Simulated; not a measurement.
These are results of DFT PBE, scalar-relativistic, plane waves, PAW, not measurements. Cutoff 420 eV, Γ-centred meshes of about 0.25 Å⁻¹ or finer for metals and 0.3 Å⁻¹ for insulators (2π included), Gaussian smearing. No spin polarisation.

These relaxed cells of Lu2NF3 both derive from the fluorite structure, more or less distorted, and differ in how N and F are arranged on its sites.

Cell 1.

```cif
data_structure
_symmetry_space_group_name_H-M 'P4_2/mcm'
_symmetry_Int_Tables_number 132
_cell_length_a 5.4844
_cell_length_b 5.4844
_cell_length_c 5.4844
_cell_angle_alpha 90.000
_cell_angle_beta 90.000
_cell_angle_gamma 90.000
_cell_volume 164.96
loop_
_atom_site_label
_atom_site_type_symbol
_atom_site_symmetry_multiplicity
_atom_site_Wyckoff_symbol
_atom_site_fract_x
_atom_site_fract_y
_atom_site_fract_z
_atom_site_occupancy
Lu1 Lu 4 i 0.78591 0.21409 0.50000 1
N1 N 2 b 0.00000 0.00000 0.75000 1
F1 F 4 e 0.00000 0.50000 0.75000 1
F2 F 2 d 0.50000 0.50000 0.75000 1
```

Cell 2.

```cif
data_structure
_symmetry_space_group_name_H-M 'P-4m2'
_symmetry_Int_Tables_number 115
_cell_length_a 3.8253
_cell_length_b 3.8253
_cell_length_c 5.4946
_cell_angle_alpha 90.000
_cell_angle_beta 90.000
_cell_angle_gamma 90.000
_cell_volume 80.40
loop_
_atom_site_label
_atom_site_type_symbol
_atom_site_symmetry_multiplicity
_atom_site_Wyckoff_symbol
_atom_site_fract_x
_atom_site_fract_y
_atom_site_fract_z
_atom_site_occupancy
Lu1 Lu 2 g 0.50000 0.00000 0.21565 1
N1 N 1 a 0.00000 0.00000 0.00000 1
F1 F 1 b 0.50000 0.50000 0.00000 1
F2 F 1 c 0.50000 0.50000 0.50000 1
F3 F 1 d 0.00000 0.00000 0.50000 1
```

Problem. Which ordering is lower in energy, and by how much?

Solution. Cell 1 (P4_2/mcm) is lower; cell 2 (P-4m2) lies 51 meV/atom higher. Cell 1, 13.7 Å³/atom, gap 2.13 eV on its mesh: around Lu lie 2 N at 2.15 Å, 4 F at 2.39 Å and 2 F at 2.61 Å; N has 4 Lu at 2.15 Å, 2 N at 2.74 Å and 4 F at 2.74 Å; F on a site of symmetry 222 is surrounded by 4 Lu at 2.39 Å, 4 F at 2.74 Å and 2 N at 2.74 Å; F on a site of symmetry -42m has 4 Lu at 2.61 Å and 6 F at 2.74 Å. Cell 2, 13.4 Å³/atom, gap 2.08 eV on its mesh: around Lu lie 2 F at 2.25 Å, 2 N at 2.25 Å and 4 F at 2.47 Å; around N lie 4 Lu at 2.25 Å and 6 F at 2.70–2.75 Å; F on its first site is surrounded by 4 Lu at 2.25 Å, 4 N at 2.70 Å and 2 F at 2.75 Å; F on its second site has 4 Lu at 2.47 Å and 6 F at 2.70–2.75 Å; 1 more site not described. Another cell of the search lies lower still, by 11 meV/atom.

Kohn–Sham gaps at this level usually fall short of measured ones. Cells relaxed within their symmetry can be saddle points. Other orderings may lie lower.

Cost: 3 of the runs behind this (PBE cell relaxation; inputs of 6 to 12 atoms) took 78 s to 3.5 min of wall time each, on 1 to 4 threads of Intel Xeon Platinum 8488C (Sapphire Rapids). Launch command of the longest: `dft run input.yaml --threads 1 --pin off --max-ram 2560MiB --backend cpu --events-out ev --progress --plain --runs-dir out`. The hosts were shared with other jobs. The program was a development build.
